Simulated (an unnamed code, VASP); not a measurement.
**ZrS2 in VASP and in the unnamed code**

POSCAR

```
ZrS2
1.0
    4.2754000000      0.0000000000      0.0000000000
   -2.1377000000      3.7026100000      0.0000000000
    0.0000000000      0.0000000000      3.6090000000
Zr S
1 2
Direct
    0.6666700000      0.3333300000      0.5000000000
    0.0000000000      0.0000000000      0.5000000000
    0.3333300000      0.6666700000      0.0000000000
```

Contents of INCAR.step1:

```
SYSTEM = ZrS2
PREC = Accurate
ENCUT = 520
EDIFF = 1E-5
ISMEAR = -1
SIGMA = 0.05
LREAL = .False.
LASPH = .True.
NELM = 80
ALGO = Normal
ISIF = 2
LWAVE = .True.
GGA = PE
```

Contents of INCAR.step2:

```
SYSTEM = ZrS2
PREC = Accurate
ENCUT = 520
EDIFF = 1E-7
ISMEAR = -1
SIGMA = 0.05
LREAL = .False.
LASPH = .True.
NELM = 80
ALGO = Normal
ISIF = 2
LWAVE = .False.
LCHARG = .False.
GGA = PE
LHFCALC = .True.
HFSCREEN = 0.3
AEXX = 0.25
PRECFOCK = Fast
ISTART = 1
```

KPOINTS

```
Automatic mesh
0
Gamma
  4 4 4
  0 0 0
```

The input input.yaml:

```yaml
crystal:
  lattice:
    - [4.2754, 0.0, 0.0]
    - [-2.1377, 3.70261, 0.0]
    - [0.0, 0.0, 3.609]
  atoms:
    - { symbol: Zr, position: [0.66667, 0.33333, 0.5] }
    - { symbol: S, position: [0.0, 0.0, 0.5] }
    - { symbol: S, position: [0.33333, 0.66667, 0.0] }
hamiltonian:
  xc: { exchange: pbe, correlation: pbe, exx: { coeff: 0.25, omega: 0.3 } }
  pseudopotentials: { kind: paw }
kpoints:
  mp_grid: { grid: [4, 4, 4] }
scf:
  occupations: { method: fermi_dirac, width: 0.05 }
output:
  forces: true
  stress: true
  eigenvalues: true
```

The cell was built by a generator and needn't be a form met in nature.

Alike in both runs: task single point; functional HSE(alpha, omega); k mesh 4 × 4 × 4; occupations fermi-dirac, width 0.05 eV; no spin polarisation.

```csv
,VASP,unnamed code
version,VASP 6.6.1,unnamed code
potentials or method,"VASP PAW PBE potentials, release 64 (Zr_sv, S)",unnamed-code PAW
plane-wave cutoff (eV),520,420
valence electrons in the cell,24,24
```

```tsv
	VASP	unnamed code	unnamed code less VASP
gap on the k mesh at the Fermi level (eV)	0.41	0.40	-0.005
least direct gap on the mesh (eV)	0.41	0.40	-0.005
pressure (GPa)	-2.0	-1.9	+0.15
largest component of the traceless stress (GPa)	3.11	3.09	-0.023
```

Caveats: the k mesh is coarse (spacing up to 0.44 Å⁻¹), so the values aren't converged, least of all with exact exchange; the PAW data sets were made with another functional, which shifts forces and pressure a little (VASP); the PAW data sets come from PBE, with cores solved anew for the run's functional, which leaves a small shift of forces and pressure (unnamed code); the thresholds are loose for stress (unnamed code). A k mesh can miss the band edges.

How long it took:

- unnamed code: 16 s of wall time on 1 NVIDIA H100 GPU, with 2 threads of an AMD EPYC 7R13 (Zen 3).

Each run was timed once on a host shared with other jobs, which can slow it. A run may also have computed things that aren't shown. The unnamed code was a development build. These times show the scale of the cost.
